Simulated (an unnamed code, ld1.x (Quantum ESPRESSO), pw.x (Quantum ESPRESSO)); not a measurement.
## titanium (Ti): does the TM potential hold in the solid?

* Element: titanium (Ti)
* Generator: ld1.x (Quantum ESPRESSO) 7.5
* Type: norm-conserving Troullier–Martins (Kleinman–Bylander form)
* Functional: PBEsol
* Relativity: scalar-relativistic
* Frozen core: [Ar]
* Valence charge: 4
* Reference configuration: 3d2 4s1.5 4p0 (charge +0.5)
* Partial waves: 4p (bound, empty): rc 2.95 bohr; 3d (bound): rc 2.30 bohr; 4s (bound): rc 2.30 bohr
* Local potential: the s channel
* Core correction: none

Atomic tests: cutoffs needed: 40 Ry and 50 Ry (the cutoffs (Ry, on a coarse ladder) from which the occupation-weighted sum of valence levels, in a spherical-Bessel basis at the reference potential, stays within 10 and 1 mRy of its value at 400 Ry); ghost test: no extra level below or beside the all-electron valence levels (p, d, s, f tested) (spherical-Bessel basis up to 400 Ry, 20 bohr box); largest excitation error: +126 meV (all-electron minus pseudo) for 3d1 4s2 4p0, out of 7 test configurations.

Crystal test: bcc Ti in pw.x 7.5, no spin, 14³ k-points, Fermi–Dirac smearing 0.01 Ry, cutoffs 60/240 Ry. The reference is all-electron LAPW (unnamed code) with the same functional, mesh and smearing; V0 and B0 come from Birch–Murnaghan fits to the pressures at five volumes. Errors are pseudo minus all-electron; Δ is the rms difference of the E(V) curves that follow from these fits, minima aligned, over ±6 % about the mean V0. Mesh and smearing are coarse, so the numbers serve the comparison and aren't converged zero-temperature values; the lattice is a test structure that the element need not adopt.

```
V (Å³/atom)  P all-electron (GPa)  P pseudo (GPa)
     15.812                  6.28           17.95
     16.228                  3.02           13.90
     16.644                  0.09           10.25
     17.060                 -2.55            6.97
     17.476                 -4.91            4.00
```

All-electron: a0 = 3.218 Å (V0 = 16.66 Å³/atom), B0 = 110.7 GPa.

Pseudopotential: mean pressure error (GPa): +10.23. The pressure does not cross zero within the volumes sampled, so no fit is given. The largest radius (2.95 bohr) exceeds half the bond length (2.63 bohr), so the spheres overlap, which is one possible source of error among others. This is a poor potential for the solid.

Q: At the middle volume, how do free energy and pressure move when the wave cutoff is lowered (ecutrho kept at four times it)?

A:

```tsv
cutoff (Ry)	shift of F (meV/atom)	shift of P (GPa)
27	+3244.3	-101.37
36	+440.2	-25.31
48	+9.1	-1.09
```

The run at the middle volume (104 k-points, 9 iterations) took about 7.3 s on one core of a shared host (Neoverse-V1, 32 threads, 247 GiB, load 17).
